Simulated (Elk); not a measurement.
## A metal with nuclear charge 55.81 (Cs–Ba)

In a virtual crystal each site holds one averaged atom with a fractional nuclear charge, a model of a random alloy or of doping without local disorder.

Elk 11.2.3 (with local patches), all-electron APW+lo, PBE, scalar-relativistic bands, R·Kmax = 7.5, lmax = 8, energies extrapolated to zero smearing, Fermi–Dirac smearing of 0.054 eV, spheres of 2.60 bohr, meshes bcc 11×11×11, fcc 10×10×10, hcp 10×10×5; all structures at 69.12 Å³/atom, hcp at c/a = 1.62. For eight real non-magnetic metals such differences agreed with a second LAPW code within 2 meV/atom on the same meshes, but the meshes themselves leave up to 10 meV/atom. N(EF) comes from the interpolated density of states. The volume was set, not relaxed.

```json
{"structure": "bcc", "E − E(bcc, no spin) (meV/atom)": "0.0", "N(EF), interpolated DOS (states/eV/atom)": "1.54"}
{"structure": "fcc", "E − E(bcc, no spin) (meV/atom)": "3.3", "N(EF), interpolated DOS (states/eV/atom)": "?"}
{"structure": "hcp", "E − E(bcc, no spin) (meV/atom)": "6.3", "N(EF), interpolated DOS (states/eV/atom)": "1.57"}
```

Task: What belongs in the row "fcc", column "N(EF), interpolated DOS (states/eV/atom)"?

Result: 1.41.

Time and hardware: 3 timed runs behind this took 18 to 58 s of wall time each, on one thread of Intel Xeon Platinum 8488C (Sapphire Rapids). Launch command: `OMP_NUM_THREADS=1 elk`. The hosts were shared, so the times are rough.
